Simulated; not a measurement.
# In₂SbAs and its competing phases

All numbers below come from DFT PBE, scalar-relativistic, plane waves, PAW. All cells share a 420 eV cutoff and Γ-centred k meshes spaced at most about 0.3 Å⁻¹ (about 0.25 or finer for metals, 2π included). No spin polarisation.

The zero of energy is the elements' standard structures at the same level; no fitted shifts are applied.

All energies are static (0 K, no zero-point motion). For metals, differences of a few meV/atom aren't resolved. These runs have no spin–orbit coupling, which can matter for Sb. The reference form of As is held partly by dispersion forces, which this level lacks.

The competitors are the elements and 9 reference phases of this chemical system (from databases or known types, among them In2Sb, In2SbAs, In3As, In3Sb, In5Sb3, InAs, InSb, InSb3), relaxed at the same level; other known phases may be missing.

The candidate was reached from: Sb and As ordered on zinc blende sites.

```
In Sb As
1.0
     4.53261    0.00000    0.00000
     0.00000    4.53261    0.00000
     0.00000    0.00000    6.41732
In Sb As
2 1 1
Cartesian
  2.2663 0.0000 4.9186
  0.0000 2.2663 1.4987
  0.0000 0.0000 3.2087
  2.2663 2.2663 0.0000
```

**Question.** Into what would it decompose?

**Answer.** Its formation energy is -0.164 eV/atom. The lowest competing mixture at this composition is this:

| phase | space group | source | share of atoms | ΔE_f (eV/atom) |
| --- | --- | --- | --- | --- |
| InAs | F-43m (No. 216) | Materials Project | 0.5000 | -0.244 |
| InSb | F-43m (No. 216) | COD | 0.5000 | -0.128 |

The mixture lies at -0.186 eV/atom, and the candidate lies 22 meV/atom above it. The candidate matches no cell in the subsets of the Crystallography Open Database and the Materials Project at hand. That margin is within the range where metastable phases are often made. Whether it is a true minimum wasn't tested by phonons.
